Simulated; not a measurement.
CuSi, before and after

The guess for CuSi was made by a generator: random cell by space group and Wyckoff sites (P4/mmm, No. 123). Lengths were set from tabulated atomic sizes, so they are only a guess.

start:

Space group P4/mmm (No. 123). a = 3.821 Å, b = 3.821 Å, c = 2.320 Å, α = 90.00°, β = 90.00°, γ = 90.00°
| atom | site | symmetry | x | y | z |
| --- | --- | --- | --- | --- | --- |
| Si | 1b | 4/mmm | 0.0000 | 0.0000 | 0.5000 |
| Cu | 1d | 4/mmm | 0.5000 | 0.5000 | 0.5000 |

Level of theory: DFT PBE, scalar-relativistic, plane waves, PAW. Cutoff 420 eV, Gaussian smearing, Γ-centred meshes. Cell and atoms relax first on a coarse mesh and then on a finer one. In between, the cell is made exact in the group found at 0.06 Å. In metals the finer mesh still leaves noise of several meV/atom or more. The steps can't lower the symmetry of their start. No spin polarisation.

end:

Space group P4/mmm (No. 123). a = 3.427 Å, b = 3.427 Å, c = 2.544 Å, α = 90.00°, β = 90.00°, γ = 90.00°
| atom | site | symmetry | x | y | z |
| --- | --- | --- | --- | --- | --- |
| Si | 1b | 4/mmm | 0.0000 | 0.0000 | 0.5000 |
| Cu | 1d | 4/mmm | 0.5000 | 0.5000 | 0.5000 |

The symmetry stays P4/mmm (No. 123). The volume per atom shrinks by 11.8 %, from 16.9 to 14.9 Å³. The shortest distance goes from 2.32 Å (Cu–Cu and Si–Si) to 2.42 Å (Cu–Si). The ratio c/a of the conventional cell changes by a factor of 1.22. The energy falls by about 0.27 eV/atom (the start's value is from the coarse mesh).

| Quantity | Value |
| --- | --- |
| Volume per atom | 14.94 Å³ |
| Density | 5.09 g/cm³ |
| Formation energy | +0.37 eV/atom |
| Gap on the 16×16×20 mesh of the 2-atom cell | 0 eV (a metal) |

Energies over the elements count from the elements' standard structures at the same level, with no fitted energy shifts. It can't be a ground state, since the elements alone are lower.

The last run used Gaussian smearing of 0.10 eV. The cell is a metal run without spin; a magnetic state may lie lower. Symmetry constrained the relaxation, so the result can be a saddle point. In all, the 4 runs took 56 s on 1 thread of Intel(R) Xeon(R) 6975P-C (Granite Rapids), with other jobs on the host. Another cell of CuSi relaxed alike, in R-3m, lies 270 meV/atom lower, so this cell isn't the stable form at this level.
